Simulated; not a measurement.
Level of theory: DFT PBE, scalar-relativistic, plane waves, PAW. All cells share a 420 eV cutoff and Γ-centred k meshes spaced at most about 0.3 Å⁻¹ (about 0.25 or finer for metals, 2π included). No spin polarisation.

All energies are static (0 K, no zero-point motion).

Compare these two cells of LuSc2N3, each relaxed at this level.

A.

```cif
data_structure
_symmetry_space_group_name_H-M 'P4/mmm'
_symmetry_Int_Tables_number 123
_cell_length_a 4.3086
_cell_length_b 4.3086
_cell_length_c 5.7181
_cell_angle_alpha 90.000
_cell_angle_beta 90.000
_cell_angle_gamma 90.000
_cell_volume 106.15
loop_
_atom_site_label
_atom_site_type_symbol
_atom_site_symmetry_multiplicity
_atom_site_Wyckoff_symbol
_atom_site_fract_x
_atom_site_fract_y
_atom_site_fract_z
_atom_site_occupancy
Lu1 Lu 1 c 0.50000 0.50000 0.00000 1
Sc1 Sc 2 e 0.00000 0.50000 0.50000 1
N1 N 2 h 0.50000 0.50000 0.62590 1
N2 N 1 b 0.00000 0.00000 0.50000 1
```

B.

```cif
data_structure
_symmetry_space_group_name_H-M 'P6/mmm'
_symmetry_Int_Tables_number 191
_cell_length_a 5.6586
_cell_length_b 5.6586
_cell_length_c 2.9317
_cell_angle_alpha 90.000
_cell_angle_beta 90.000
_cell_angle_gamma 120.000
_cell_volume 81.30
loop_
_atom_site_label
_atom_site_type_symbol
_atom_site_symmetry_multiplicity
_atom_site_Wyckoff_symbol
_atom_site_fract_x
_atom_site_fract_y
_atom_site_fract_z
_atom_site_occupancy
Lu1 Lu 1 b 0.00000 0.00000 0.50000 1
Sc1 Sc 2 d 0.66667 0.33333 0.50000 1
N1 N 3 f 0.50000 0.00000 0.00000 1
```

Question: Which form is favoured at zero pressure, and by what margin per atom?

Answer: A is lower, by 195 meV/atom. A has space group P4/mmm (No. 123), 17.7 Å³/atom and no gap on its mesh; B has space group P6/mmm (No. 191), 13.5 Å³/atom and no gap. Counting N atoms around Lu and Sc (those within 1.25 times the shortest such distance or 1.15 times the sum of covalent radii; the shortest distance is added where it is long for a bond), A has Lu 2, Sc 6 and B has Lu 12 from 3.2 Å, Sc 6. A holds N–N pairs (shortest 1.44 Å); in B the shortest N–N distance is 2.83 Å. The lower one is the more open, so pressure narrows the difference. In A, Lu is surrounded by 2 N at 2.14 Å, 2 N at 3.58 Å and 8 Sc at 3.58 Å; Sc has 6 N at 2.15–2.27 Å, 4 Sc at 3.05 Å and 4 Lu at 3.58 Å; N on a site of symmetry 4mm is surrounded by 1 N at 1.44 Å, 1 Lu at 2.14 Å and 4 Sc at 2.27 Å; 1 more site not described. In B, Lu has 2 Lu at 2.93 Å, 12 N at 3.19 Å and 6 Sc at 3.27 Å; Sc has 6 N at 2.19 Å, 2 Sc at 2.93 Å, 3 Lu at 3.27 Å and 3 Sc at 3.27 Å; N is surrounded by 4 Sc at 2.19 Å, 6 N at 2.83–2.93 Å and 4 Lu at 3.19 Å. Both come from invented guesses. The lowest form computed isn't among them: it has space group R-3m (No. 166), 15.8 Å³/atom and lies 86 meV/atom below the best shown.

Cells relaxed within their symmetry can be saddle points. Some structure types and database cells were kept out of the candidates from the start, so a known form may be missing.
